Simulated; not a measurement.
The calculation used an electronic-structure code, DFT PBE, scalar-relativistic, plane waves, PAW. Each cell gets a short relaxation within its symmetry: 420 eV, a coarse mesh through Γ, smearing of 0.15 eV, at most 16 steps to 0.08 eV/Å and 0.8 GPa. No spin polarisation. Energies are free energies per atom, good to about 0.1 eV/atom between metallic cells, end volumes are rough, and groups of ends are read at 0.1 Å.

The elements of MgCd₃Se₄ can share one set of fixed sites in Pm-3m (No. 221) in more than one way. Two unrelaxed cells with guessed sizes:

First order: Mg on 1a; Cd on 3c; Se on 3d and 1b.

```cif
data_structure
_symmetry_space_group_name_H-M 'Pm-3m'
_symmetry_Int_Tables_number 221
_cell_length_a 6.1777
_cell_length_b 6.1777
_cell_length_c 6.1777
_cell_angle_alpha 90.000
_cell_angle_beta 90.000
_cell_angle_gamma 90.000
_cell_volume 235.76
loop_
_atom_site_label
_atom_site_type_symbol
_atom_site_symmetry_multiplicity
_atom_site_Wyckoff_symbol
_atom_site_fract_x
_atom_site_fract_y
_atom_site_fract_z
_atom_site_occupancy
Mg1 Mg 1 a 0.00000 0.00000 0.00000 1
Cd1 Cd 3 c 0.00000 0.50000 0.50000 1
Se1 Se 3 d 0.50000 0.00000 0.00000 1
Se2 Se 1 b 0.50000 0.50000 0.50000 1
```

Second order: Mg on 1b; Cd on 3c; Se on 3d and 1a.

```cif
data_structure
_symmetry_space_group_name_H-M 'Pm-3m'
_symmetry_Int_Tables_number 221
_cell_length_a 6.1501
_cell_length_b 6.1501
_cell_length_c 6.1501
_cell_angle_alpha 90.000
_cell_angle_beta 90.000
_cell_angle_gamma 90.000
_cell_volume 232.62
loop_
_atom_site_label
_atom_site_type_symbol
_atom_site_symmetry_multiplicity
_atom_site_Wyckoff_symbol
_atom_site_fract_x
_atom_site_fract_y
_atom_site_fract_z
_atom_site_occupancy
Mg1 Mg 1 b 0.50000 0.50000 0.50000 1
Cd1 Cd 3 c 0.00000 0.50000 0.50000 1
Se1 Se 3 d 0.50000 0.00000 0.00000 1
Se2 Se 1 a 0.00000 0.00000 0.00000 1
```

Q: Which order of the elements ends lower, and by how much?

A: The first ends lower, by about 0.45 eV/atom. Both keep their space group. The first ends at 23.4 Å³/atom with a = 5.720 Å. Around Mg lie 6 Se at 2.86 Å; Cd has 6 Se at 2.86 Å; Se on a site of symmetry 4/mmm is surrounded by 2 Mg at 2.86 Å and 4 Cd at 2.86 Å; Se on a site of symmetry m-3m is surrounded by 6 Cd at 2.86 Å. The second ends at 23.9 Å³/atom with a = 5.760 Å. Mg is surrounded by 6 Cd at 2.88 Å; Cd is surrounded by 2 Mg at 2.88 Å and 4 Se at 2.88 Å; around Se on a site of symmetry 4/mmm lie 2 Se at 2.88 Å and 4 Cd at 2.88 Å; Se on a site of symmetry m-3m has 6 Se at 2.88 Å.

Both are trial structures, held by their symmetry.

Timing: two of the runs behind this (PBE cell relaxation; inputs of 8 atoms) needed 29 s of wall time each, on one thread of Arm Neoverse V1. Launch command: `dft run input.yaml --threads 1 --pin off --max-ram 2560MiB --backend cpu --events-out ev --progress --plain --runs-dir out`. The hosts were shared with other jobs. The program was a development build.
